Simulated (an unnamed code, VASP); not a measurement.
**Al4Ru3O6 (Ru(0001) on Al2O3(0001), film 2.1 A thick): VASP beside the unnamed code**

Aim: how closely do two programs agree when they are given the same cell, functional and k mesh? The cell is taken from a series of runs on this material, whose earlier steps may have relaxed, scaled, displaced or heated it; both programs get it as it stands.

Method: plane waves, with VASP 6.6.1 beside it; PBE, in the unnamed code.

**1. The starting structure**

The cell holds 52 atoms: 16 Al, 24 O and 12 Ru. Cell: a = 4.810 Å, b = 8.331 Å, c = 26.392 Å, α = 90.0°, β = 90.0°, γ = 90.0°. It derives from Al2O3. As first built, before any earlier steps moved the atoms or strained the cell (in the runner's words): Ru(0001) slab, 1 repeats (2.1 A between outer planes), strained in the plane by up to 2.3 % to a cell of 40 A^2 of Al2O3(0001) (1 repeats);, lowest layers held; starting gap 2.0 A. Of 4 lateral registries the lowest after a short relaxation was kept. Relaxed with the MACE-MP-0b2 potential. The outermost Al of the bottom face are to be left free in later relaxations; the layers above them are held. Lattice constants are starting values near those of PBE. Vacuum lies along c.

**2. The unnamed code: single point, PBE, pair 1**

The unnamed code runs on its default PAW (the set named soft_2) files.

With cell and atoms fixed, the geometry can't cause a difference; cores, projectors, grids and the points listed under the comparison can.

Input file input.yaml:

```yaml
crystal:
  lattice:
    - [4.81, 0.0, 0.0]
    - [0.0, 8.33116, 0.0]
    - [0.0, 0.0, 26.39161]
  atoms:
    - { symbol: Al, position: [0.50279, 0.16847, 0.29] }
    - { symbol: O, position: [0.30174, 0.00208, 0.29554] }
    - { symbol: O, position: [0.85415, 0.15127, 0.29753] }
    - { symbol: O, position: [0.34586, 0.35041, 0.29572] }
    - { symbol: Al, position: [0.99866, 0.33241, 0.33019] }
    - { symbol: Al, position: [0.99543, 0.99959, 0.34743] }
    - { symbol: O, position: [0.68555, 0.33154, 0.38146] }
    - { symbol: O, position: [0.15093, 0.17972, 0.38145] }
    - { symbol: O, position: [0.14672, 0.48694, 0.38187] }
    - { symbol: Al, position: [0.49396, 0.16575, 0.41453] }
    - { symbol: Al, position: [0.99288, 0.3329, 0.43199] }
    - { symbol: O, position: [0.80238, 0.16567, 0.46502] }
    - { symbol: O, position: [0.33818, 0.32139, 0.46521] }
    - { symbol: O, position: [0.33736, 0.01132, 0.465] }
    - { symbol: Al, position: [0.99156, 0.99926, 0.50246] }
    - { symbol: Al, position: [0.49125, 0.16604, 0.51313] }
    - { symbol: O, position: [0.6744, 0.00681, 0.54722] }
    - { symbol: O, position: [0.63812, 0.33721, 0.54735] }
    - { symbol: O, position: [0.16013, 0.15404, 0.547] }
    - { symbol: Al, position: [0.99113, 0.33253, 0.56374] }
    - { symbol: Al, position: [0.00374, 0.66569, 0.29] }
    - { symbol: O, position: [0.80496, 0.50117, 0.29723] }
    - { symbol: O, position: [0.35161, 0.65675, 0.29894] }
    - { symbol: O, position: [0.84109, 0.84343, 0.2969] }
    - { symbol: Al, position: [0.50067, 0.83544, 0.32957] }
    - { symbol: Al, position: [0.49159, 0.49926, 0.34872] }
    - { symbol: O, position: [0.18577, 0.83346, 0.38162] }
    - { symbol: O, position: [0.64918, 0.6792, 0.38236] }
    - { symbol: O, position: [0.64773, 0.98771, 0.38107] }
    - { symbol: Al, position: [0.9932, 0.66714, 0.41454] }
    - { symbol: Al, position: [0.49257, 0.83223, 0.43163] }
    - { symbol: O, position: [0.30135, 0.6658, 0.4652] }
    - { symbol: O, position: [0.83758, 0.82171, 0.46525] }
    - { symbol: O, position: [0.8365, 0.511, 0.46533] }
    - { symbol: Al, position: [0.49132, 0.49939, 0.50261] }
    - { symbol: Al, position: [0.9909, 0.66602, 0.51318] }
    - { symbol: O, position: [0.17429, 0.50675, 0.54734] }
    - { symbol: O, position: [0.13789, 0.83742, 0.54722] }
    - { symbol: O, position: [0.66004, 0.65419, 0.54724] }
    - { symbol: Al, position: [0.4905, 0.83294, 0.56363] }
    - { symbol: Ru, position: [0.65352, 0.99808, 0.66673] }
    - { symbol: Ru, position: [0.32793, 0.99614, 0.74163] }
    - { symbol: Ru, position: [0.15187, 0.16672, 0.66688] }
    - { symbol: Ru, position: [0.82017, 0.17064, 0.7414] }
    - { symbol: Ru, position: [0.65205, 0.66697, 0.66667] }
    - { symbol: Ru, position: [0.32476, 0.67007, 0.74154] }
    - { symbol: Ru, position: [0.15748, 0.83329, 0.66696] }
    - { symbol: Ru, position: [0.80844, 0.83168, 0.74143] }
    - { symbol: Ru, position: [0.65665, 0.33304, 0.66669] }
    - { symbol: Ru, position: [0.31087, 0.33187, 0.74147] }
    - { symbol: Ru, position: [0.15333, 0.49823, 0.66679] }
    - { symbol: Ru, position: [0.82314, 0.49571, 0.74135] }
kpoints:
  mp_grid: { grid: [4, 2, 1] }
hamiltonian:
  xc: pbe
scf:
  occupations: { method: fermi_dirac, width: 0.1 }
output:
  forces: true
  eigenvalues: true
```

Command:

```console
$ dft run input.yaml --threads 4 --pin off --max-ram 8192MiB --backend cpu --events-out ev --progress --plain --runs-dir out
```

Numbers of over 12 decimals in the logs are rounded to 6 here.

Log:

```text
Engine: dft, aarch64-unknown-linux-gnu
Pseudopotentials: kind: paw
Pseudopotential: Al, paw, valence charge 3, recommended cutoff 420 eV (normal), Al.paw
Pseudopotential: O, paw, valence charge 6, recommended cutoff 420 eV (normal), O.paw
Pseudopotential: Ru, paw, valence charge 16, recommended cutoff 420 eV (normal), Ru.paw
Functional definition: PBE
  parameter kappa = 0.804
  parameter beta = 0.066725
  exchange = pbe_x(kappa = kappa, mu = beta*pi^2/3)
  correlation = pbe_c(beta = beta)
Crystal: 52 atoms, lattice volume = 1057.588 Å³
Basis set: ecut = 420 eV, 20551 PW (Γ), exchange–correlation on 72×120×360 points (8 copies of the dense FFT grid, shifted against one another)
Bands: 244, of which v1, the nominal top of the filled ones, is band 192 counted from 1 (191 counted from 0)
Symmetry: 1 space group operations
Space group: P1 (ITA 1), of the structure as read, at distance tolerance 1.0e-4 Å
k-points: 6 of 8 (time reversal used)
Non-local potential: Al, projectors of the file, l = 0: 2, l = 1: 2, l = 2: 1
Non-local potential: O, projectors of the file, l = 0: 2, l = 1: 2, l = 2: 1
Non-local potential: Ru, projectors of the file, l = 0: 3, l = 1: 2, l = 2: 2, l = 3: 1
PAW form: soft (Blöchl's): semilocal exchange-correlation on the pseudo side does not see the compensation charge
PAW one-centre angular grid: Al, 110 points (default); XC on 64 Gauss nodes
PAW one-centre angular grid: O, 110 points (default); XC on 64 Gauss nodes
PAW one-centre angular grid: Ru, 590 points (default); XC on 64 Gauss nodes
Initial density: superposition of atomic densities (neutral atoms: chi_scale 0, normalization atom), corrected by the library's trained network
Initial wavefunctions: pseudopotential atomic-orbital guess
Functional: x = pbe(κ = 0.804, μ = 0.219515), c = pbe(β = 0.066725)
SCF iter   1: F=—  HF=-92803.357842 eV  |F-HF|=—  |Δ(HF+E_count)|=         —  Δρ=7.56e-3  dr2=2.33e0  ethr=1.77e-3  ⟨swp⟩=8.3  Hψ=6865  notcnv=0  defer=104
preconditioner: auto → LDOS  [metal: Δε(μ)=0.029 eV  Ē_g=10.542 eV  σ=0.100 eV  W_gap=0.07  n_scr=218 (ndim 8)  ℏωp=19.4 eV  f_vac=0.430  D(μ)=17.57/eV (n_scr^D=100)  β→1.0]
SCF iter   2: F=—  HF=-92804.046988 eV  |F-HF|=—  |Δ(HF+E_count)|=   6.89e-1  Δρ=2.98e-2  dr2=1.46e2  ethr=6.08e-4  ⟨swp⟩=3.7  Hψ=2378  notcnv=0  defer=152  recentre
SCF iter   3: F=—  HF=-92803.298950 eV  |F-HF|=—  |Δ(HF+E_count)|=   7.48e-1  Δρ=6.47e-3  dr2=1.85e0  ethr=6.08e-4  ⟨swp⟩=2.3  Hψ=2302  notcnv=0  defer=139
SCF iter   4: F=—  HF=-92803.230404 eV  |F-HF|=—  |Δ(HF+E_count)|=   6.85e-2  Δρ=5.21e-3  dr2=1.37e0  ethr=4.82e-4  ⟨swp⟩=1.0  Hψ=1686  notcnv=0  defer=150
SCF iter   5: F=—  HF=-92803.101991 eV  |F-HF|=—  |Δ(HF+E_count)|=   1.28e-1  Δρ=2.24e-3  dr2=4.94e-1  ethr=3.57e-4  ⟨swp⟩=2.0  Hψ=1451  notcnv=0  defer=150
SCF iter   6: F=—  HF=-92803.054103 eV  |F-HF|=—  |Δ(HF+E_count)|=   4.79e-2  Δρ=1.21e-3  dr2=1.79e-1  ethr=1.29e-4  ⟨swp⟩=1.5  Hψ=1694  notcnv=0  defer=157
SCF iter   7: F=—  HF=-92803.034210 eV  |F-HF|=—  |Δ(HF+E_count)|=   1.99e-2  Δρ=9.09e-4  dr2=1.40e-1  ethr=4.67e-5  ⟨swp⟩=1.5  Hψ=1351  notcnv=0  defer=157
SCF iter   8: F=—  HF=-92803.025605 eV  |F-HF|=—  |Δ(HF+E_count)|=   8.60e-3  Δρ=8.05e-4  dr2=9.37e-2  ethr=3.64e-5  ⟨swp⟩=1.0  Hψ=1306  notcnv=0  defer=157
SCF iter   9: F=—  HF=-92803.019254 eV  |F-HF|=—  |Δ(HF+E_count)|=   6.35e-3  Δρ=6.56e-4  dr2=6.53e-2  ethr=2.44e-5  ⟨swp⟩=1.0  Hψ=1430  notcnv=0  defer=156
SCF iter  10: F=—  HF=-92803.007526 eV  |F-HF|=—  |Δ(HF+E_count)|=   1.17e-2  Δρ=4.90e-4  dr2=2.55e-2  ethr=1.70e-5  ⟨swp⟩=1.8  Hψ=1572  notcnv=0  defer=153
SCF iter  11: F=—  HF=-92803.000693 eV  |F-HF|=—  |Δ(HF+E_count)|=   6.83e-3  Δρ=3.27e-4  dr2=2.07e-3  ethr=6.63e-6  ⟨swp⟩=2.0  Hψ=2069  notcnv=0  defer=153
SCF iter  12: F=—  HF=-92803.000217 eV  |F-HF|=—  |Δ(HF+E_count)|=   4.77e-4  Δρ=1.16e-4  dr2=1.74e-4  ethr=5.39e-7  ⟨swp⟩=2.0  Hψ=2458  notcnv=0  defer=149
SCF iter  13: F=—  HF=-92803.000174 eV  |F-HF|=—  |Δ(HF+E_count)|=   4.24e-5  Δρ=3.23e-5  dr2=2.17e-5  ethr=4.53e-8  ⟨swp⟩=3.0  Hψ=2247  notcnv=0  defer=149
SCF iter  14: F=—  HF=-92803.000114 eV  |F-HF|=—  |Δ(HF+E_count)|=   5.98e-5  Δρ=1.55e-5  dr2=3.55e-6  ethr=5.65e-9  ⟨swp⟩=2.8  Hψ=2780  notcnv=0  defer=149
SCF iter  15: F=—  HF=-92803.000116 eV  |F-HF|=—  |Δ(HF+E_count)|=   1.19e-6  Δρ=5.81e-6  dr2=5.76e-7  ethr=9.23e-10  ⟨swp⟩=2.0  Hψ=2033  notcnv=0  defer=149
SCF iter  16: F=—  HF=-92803.000116 eV  |F-HF|=—  |Δ(HF+E_count)|=   7.27e-7  Δρ=3.81e-6  dr2=1.66e-7  ethr=1.50e-10  ⟨swp⟩=2.3  Hψ=2142  notcnv=0  defer=149
SCF iter  17: F=-92803.000116 eV  HF=-92803.000116 eV  |F-HF|=1.32e-8  |Δ(HF+E_count)|=   8.56e-8  Δρ=1.32e-6  dr2=1.68e-8  ethr=2.60e-11  ⟨swp⟩=24.3  Hψ=8989  notcnv=0
SCF 1 converged in 17 iterations: F = -92803.000116 eV  dr2 = 1.68e-8
[...]
k-point 1: bands = [... 188 lower, 3.2187, 3.2222, 3.7341, 3.7365, 3.8349, 3.8448, 3.9797, 3.9895, ... 48 higher]
  k-point 2: bands = [... 188 lower, 3.3979, 3.4944, 3.5325, 3.6408, 3.7409, 3.8743, 4.0154, 4.1076, ... 48 higher]
  k-point 5: bands = [... 188 lower, 3.5059, 3.5318, 3.6220, 3.6296, 3.7093, 3.7236, 4.3287, 4.3343, ... 48 higher]
```

It took 85 s on 4 threads of Arm Neoverse V1, shared host; peak memory 4 GiB.

The column dr2 measures how far the density is from self-consistency, as an energy; F and HF (Harris–Foulkes) agree once it is small.

**3. VASP: single point, PBE, pair 1**

The same cell, functional, mesh and smearing now go to VASP, with its own data sets.

Lines of VASP's logs that name or quote its potential files are left out.

Input file INCAR:

```
SYSTEM = Al4Ru3O6
PREC = Accurate
ENCUT = 520
EDIFF = 1E-06
NELM = 120
ISMEAR = -1
SIGMA = 0.1
LREAL = Auto
ALGO = Normal
GGA = PE
NBANDS = 216
LASPH = .TRUE.
LORBIT = 11
LWAVE = .FALSE.
LCHARG = .FALSE.
ISIF = 2
GGA_COMPAT = .FALSE.
KPAR = 4
```

Input file POSCAR:

```
Al4Ru3O6
1.0
    4.8100000000      0.0000000000      0.0000000000
    0.0000000000      8.3311600000      0.0000000000
    0.0000000000      0.0000000000     26.3916100000
Al O Ru
16 24 12
Direct
    0.5027900000      0.1684700000      0.2900000000
    0.9986600000      0.3324100000      0.3301900000
    0.9954300000      0.9995900000      0.3474300000
    0.4939600000      0.1657500000      0.4145300000
    0.9928800000      0.3329000000      0.4319900000
    0.9915600000      0.9992600000      0.5024600000
    0.4912500000      0.1660400000      0.5131300000
    0.9911300000      0.3325300000      0.5637400000
    0.0037400000      0.6656900000      0.2900000000
    0.5006700000      0.8354400000      0.3295700000
    0.4915900000      0.4992600000      0.3487200000
    0.9932000000      0.6671400000      0.4145400000
    0.4925700000      0.8322300000      0.4316300000
    0.4913200000      0.4993900000      0.5026100000
    0.9909000000      0.6660200000      0.5131800000
    0.4905000000      0.8329400000      0.5636300000
    0.3017400000      0.0020800000      0.2955400000
    0.8541500000      0.1512700000      0.2975300000
    0.3458600000      0.3504100000      0.2957200000
    0.6855500000      0.3315400000      0.3814600000
    0.1509300000      0.1797200000      0.3814500000
    0.1467200000      0.4869400000      0.3818700000
    0.8023800000      0.1656700000      0.4650200000
    0.3381800000      0.3213900000      0.4652100000
    0.3373600000      0.0113200000      0.4650000000
    0.6744000000      0.0068100000      0.5472200000
    0.6381200000      0.3372100000      0.5473500000
    0.1601300000      0.1540400000      0.5470000000
    0.8049600000      0.5011700000      0.2972300000
    0.3516100000      0.6567500000      0.2989400000
    0.8410900000      0.8434300000      0.2969000000
    0.1857700000      0.8334600000      0.3816200000
    0.6491800000      0.6792000000      0.3823600000
    0.6477300000      0.9877100000      0.3810700000
    0.3013500000      0.6658000000      0.4652000000
    0.8375800000      0.8217100000      0.4652500000
    0.8365000000      0.5110000000      0.4653300000
    0.1742900000      0.5067500000      0.5473400000
    0.1378900000      0.8374200000      0.5472200000
    0.6600400000      0.6541900000      0.5472400000
    0.6535200000      0.9980800000      0.6667300000
    0.3279300000      0.9961400000      0.7416300000
    0.1518700000      0.1667200000      0.6668800000
    0.8201700000      0.1706400000      0.7414000000
    0.6520500000      0.6669700000      0.6666700000
    0.3247600000      0.6700700000      0.7415400000
    0.1574800000      0.8332900000      0.6669600000
    0.8084400000      0.8316800000      0.7414300000
    0.6566500000      0.3330400000      0.6666900000
    0.3108700000      0.3318700000      0.7414700000
    0.1533300000      0.4982300000      0.6667900000
    0.8231400000      0.4957100000      0.7413500000
```

Input file KPOINTS:

```
Automatic mesh
0
Gamma
4 2 1
0 0 0
```

PAW data sets: Al, O and Ru_pv (PBE family, release 64).

Command:

```console
$ mpirun -np 8 vasp_std
```

Log:

```text
[banner, memory and clock lines left out]
running    8 mpi-ranks, on    1 nodes
[...]
|                                                                             |
|           W    W    AA    RRRRR   N    N  II  N    N   GGGG   !!!           |
|           W    W   A  A   R    R  NN   N  II  NN   N  G    G  !!!           |
|           W    W  A    A  R    R  N N  N  II  N N  N  G       !!!           |
|           W WW W  AAAAAA  RRRRR   N  N N  II  N  N N  G  GGG   !            |
|           WW  WW  A    A  R   R   N   NN  II  N   NN  G    G                |
|           W    W  A    A  R    R  N    N  II  N    N   GGGG   !!!           |
|                                                                             |
|     For optimal performance we recommend to set                             |
|       NCORE = 2 up to number-of-cores-per-socket                            |
|     NCORE specifies how many cores store one orbital (NPAR=cpu/NCORE).      |
|     This setting can greatly improve the performance of VASP for DFT.       |
|     The default, NCORE=1 might be grossly inefficient on modern             |
|     multi-core architectures or massively parallel machines. Do your        |
|     Unfortunately you need to use the default for GW and RPA                |
|     calculations (for HF NCORE is supported but not extensively tested      |
|     yet).                                                                   |
|                                                                             |

 LDA part: xc-table for (Slater+PW92), standard interpolation
 POSCAR, INCAR and KPOINTS ok, starting setup
[...]
entering main loop
       N       E                     dE             d eps       ncg     rms          rms(c)
DAV:   1     0.330642729683E+04    0.33064E+04   -0.19803E+05  3072   0.152E+03
DAV:   2    -0.109540675265E+03   -0.34160E+04   -0.32272E+04  3032   0.395E+02
DAV:   3    -0.429524861303E+03   -0.31998E+03   -0.31687E+03  2840   0.118E+02
DAV:   4    -0.440108041648E+03   -0.10583E+02   -0.10534E+02  3168   0.211E+01
[...]
DAV:  36    -0.390323783960E+03   -0.39007E-05   -0.18609E-07  1536   0.699E-04    0.382E-04
DAV:  37    -0.390323785289E+03   -0.13294E-05   -0.55216E-08  1528   0.383E-04    0.269E-04
DAV:  38    -0.390323786232E+03   -0.94271E-06   -0.75124E-08  1528   0.579E-04
   1 F= -.39032379E+03 E0= -.39001915E+03  d E =-.609278E+00
```

Parts of OUTCAR (step 3):

```text
  Total       -8.4796558     -8.1733834    -17.6632399      0.9160679      0.8247574      1.6631158
  in kB      -12.8461317    -12.3821488    -26.7586693      1.3877838      1.2494543      2.5195132
  external PRESSURE =     -17.3289833 kB  Pullay stress =       0.0000000 kB

 POSITION                                       TOTAL-FORCE (eV/Angst)
 -----------------------------------------------------------------------------------
      2.41842      1.40355      7.65357         0.009317      0.003296      0.043660
      4.80355      2.76936      8.71425        -0.005690      0.229324     -1.077809
      4.78802      8.32774      9.16924         0.215140     -0.027917     -1.777879
      2.37595      1.38089     10.94011         0.002108     -0.002435      0.110449
      4.77575      2.77344     11.40091         0.002367      0.004756      0.133289
      4.76940      8.32499     13.26073         0.010653      0.006900      0.224698
      2.36291      1.38331     13.54233         0.012852      0.001078      0.248574
      4.76734      2.77036     14.87801        -0.003785      0.013378      0.045921
      0.01799      5.54597      7.65357         0.010891      0.000986      0.043941
      2.40822      6.96018      8.69788        -0.228868      0.034705     -0.762934
      2.36455      4.15941      9.20328         0.479738      0.301974     -1.981601
      4.77729      5.55805     10.94038         0.003825     -0.007302      0.111821
      2.36926      6.93344     11.39141         0.001520      0.001383      0.131647
      2.36325      4.16050     13.26469         0.013667      0.007958      0.230165
[...]
-----------------------------------------------------------------------------------
    total drift:                                0.023446      0.023466      0.021387

  FREE ENERGIE OF THE ION-ELECTRON SYSTEM (eV)
  ---------------------------------------------------
  free  energy   TOTEN  =      -390.3237862320 eV

  energy  without entropy=     -389.7145077959  energy(sigma->0) =     -390.01914701

[... 1 further part left out ...]
```

**4. Comparison**

Known differences besides the potentials themselves: the data sets hold 384 valence electrons in the unnamed code (on its default PAW (the set named soft_2) files) and 360 in VASP; the cutoff is 420 eV in the unnamed code and 520 eV in VASP (PREC = Accurate, projectors in real space). Total energies have different zeros and are not compared.

Forces on 7 of the 52 atoms, those with the largest forces and the largest differences (eV/Å; atoms numbered as in POSCAR):

```
atom        unnamed x, y, z           VASP x, y, z
 Al3  0.219, -0.027, -1.763  0.215, -0.028, -1.778
Al11   0.475, 0.300, -1.966   0.480, 0.302, -1.982
 O17   0.966, -1.423, 1.150   0.953, -1.455, 1.169
 O18   -0.067, 1.320, 0.709   -0.042, 1.324, 0.726
 O19  -1.398, -0.139, 1.200  -1.414, -0.114, 1.216
 O29   0.654, -1.672, 0.999   0.633, -1.712, 1.018
 O31   -1.073, 0.577, 0.913   -1.089, 0.607, 0.936
```

The forces differ by 13 meV/Å r.m.s., which is 2.9 % of the r.m.s. force of 0.442 eV/Å (both taken over all components). Where the cell holds vacuum, a pressure given here is an average over it and none of the material.

[end of part 1 of 2]

[Lines on the potential files, build, host, timing and source positions are cut from VASP's logs without a mark.]

[Logs are printed without paths, hosts, clocks, repeated set-up lines and the standing remarks that a program may print on its own settings, such as how far it seeks lower states.]

[Hosts, paths, dates, database ids (printed as entryN), source tags and the programs' standing remarks are cut or masked in the printed files.]

[VASP runs that did not converge can be left out without a line of their own.]
